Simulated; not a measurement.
**Calculated with an electronic-structure code: Cs2SnBr6, settings compared**

input.yaml:

```yaml
crystal:
  lattice:
    - [0.0, 5.297901, 5.297901]
    - [5.297901, 0.0, 5.297901]
    - [5.297901, 5.297901, 0.0]
  atoms:
    - { symbol: Sn, position: [0.0, 0.0, 0.0] }
    - { symbol: Cs, position: [0.25, 0.25, 0.25] }
    - { symbol: Cs, position: [0.75, 0.75, 0.75] }
    - { symbol: Br, position: [0.76, 0.24, 0.24] }
    - { symbol: Br, position: [0.24, 0.76, 0.24] }
    - { symbol: Br, position: [0.24, 0.76, 0.76] }
    - { symbol: Br, position: [0.76, 0.24, 0.76] }
    - { symbol: Br, position: [0.24, 0.24, 0.76] }
    - { symbol: Br, position: [0.76, 0.76, 0.24] }
  symmetry: { tolerance: 0.0003 }
kpoints:
  mp_grid: { grid: [3, 3, 3], shift: [0, 0, 0] }
magnetization:
  spin_polarized: false
scf:
  occupations: { method: fermi_dirac }
hamiltonian:
  pseudopotentials: { kind: paw }
  xc: pbe
basis:
  ecutwfc: 420
output:
  forces: true
  stress: true
  eigenvalues: true
```

Launch command:

```bash
dft run input.yaml --threads 1 --pin off --max-ram 2560MiB --backend cpu --events-out ev --progress --plain --runs-dir out
```

Origin of the cell: a known structure type with other elements, at an estimated volume, so it need not be a known compound.

The smearing width isn't typed, so it takes its default of 0.1 eV.

Output of this run (shortened):

```
SCF iter   1: F=—  HF=-34075.577237 eV  Δρ=5.29e-4  dr2=7.48e-4  defer=1
SCF iter   2: F=—  HF=-34075.584130 eV  Δρ=4.17e-4  dr2=6.83e-4  defer=1
SCF iter   3: F=—  HF=-34075.584107 eV  Δρ=2.84e-4  dr2=2.65e-4
SCF iter   4: F=—  HF=-34075.584109 eV  Δρ=1.79e-4  dr2=7.49e-5
SCF iter   5: F=—  HF=-34075.584123 eV  Δρ=1.04e-4  dr2=4.97e-5
SCF iter   6: F=—  HF=-34075.584147 eV  Δρ=9.65e-5  dr2=4.73e-5
SCF iter   7: F=—  HF=-34075.584135 eV  Δρ=4.62e-5  dr2=1.16e-5
SCF iter   8: F=—  HF=-34075.584131 eV  Δρ=1.37e-5  dr2=9.50e-7
SCF iter   9: F=-34075.584131 eV  HF=-34075.584131 eV  Δρ=1.85e-6  dr2=2.45e-8
SCF 1 converged in 9 iterations: F = -34075.584131 eV  dr2 = 2.45e-8
SCF converged after 9 iterations
Free energy (F): -34075.584131 eV
Harris-Foulkes:  -34075.584131 eV  (|F-HF|=1.87e-8)
Internal energy: -34075.584048 eV  (E = F + TS)
E sigma→0 (E₀):  -34075.584089 eV
Entropy (-TS):   -0.000084 eV (-0.009 meV/atom)
Fermi energy:    4.568961 eV
--- Per-component energies (eV) ---
  E_band       = -320.932070
  E_kinetic    = 1282.287837
  E_local      = -3518.151388  (includes V_loc(G=0)·N_el)
  E_nonlocal   = 454.043439
  E_hartree    = 1456.615347
  E_xc         = -2320.491066
  E_vxc        = -974.069986  (∫ρ·V_xc dr)
  E_paw        = -27757.611517  (= ΣΔE_a)
  E_vpaw       = -478.274695  (= ΣTr[D̂ρ^β])
  E_aug_tail   = -0.000005  (compensation charges beyond the density's cutoff)
  E_ewald      = -3672.276696
  E_smearing   = -0.000084  (= −TS)
  Σ components = -34075.584131   (vs F -34075.584131, Δ=0.00e0)
--- Forces (eV/Å), atoms counted from 1 ---
  atom   1  Sn    -0.000000     0.000000     0.000000
  atom   2  Cs    -0.000000    -0.000000    -0.000000
  atom   3  Cs    -0.000000    -0.000000    -0.000000
  atom   4  Br     1.000768    -0.000000     0.000000
  atom   5  Br     0.000000     1.000768     0.000000
  atom   6  Br    -1.000768     0.000000    -0.000000
  atom   7  Br     0.000000    -1.000768    -0.000000
  atom   8  Br     0.000000    -0.000000     1.000768
  atom   9  Br     0.000000    -0.000000    -1.000768
  max |Σ_I F_I| component: 4.44e-16 eV/Å
--- Stress (GPa, compression-positive) ---
        4.769520      -0.000000       0.000000
       -0.000000       4.769520       0.000000
        0.000000      -0.000000       4.769520
  P = ⅓ Tr σ = 4.7695 GPa (47.695 kbar)
```

The same input was run again with these changes:

1. `scf.mixing.preconditioner` default → kerker; `total_charge` default → -1
2. `total_charge` default → 1; `hamiltonian.xc` pbe → revpbe
3. `total_charge` default → 1
4. `output.stress` misspelt as Stress; `scf.max_iter` default → 60

```csv
run,end,SCF iterations,P (GPa),max force component (eV/Å),moment (μB),ΔE(σ→0) (meV/atom)
base,converged,9,4.77,1.001,–,0
1,converged,9,–,2.197,–,–
2,converged,8,–,1.003,–,–
3,converged,8,–,0.963,–,–
4,input refused,0,–,–,–,–
```

Energies are compared only where functional, datasets, charge and starting cell are the same.

Run 1: charged cell with a uniform background, whose pressure depends on convention; no moments, though an odd count or open d shells may carry them; the k mesh is coarse if the cell is a metal.
Run 2: charged cell with a uniform background, whose pressure depends on convention; forces of this functional can be a tenth off on datasets made under PBE; no moments, though an odd count or open d shells may carry them; the k mesh is coarse if the cell is a metal.
Run 3: charged cell with a uniform background, whose pressure depends on convention; no moments, though an odd count or open d shells may carry them; the k mesh is coarse if the cell is a metal.

The base run took 2.9 s of wall time on 1 CPU thread(s) of a shared host, from the program's own first density.
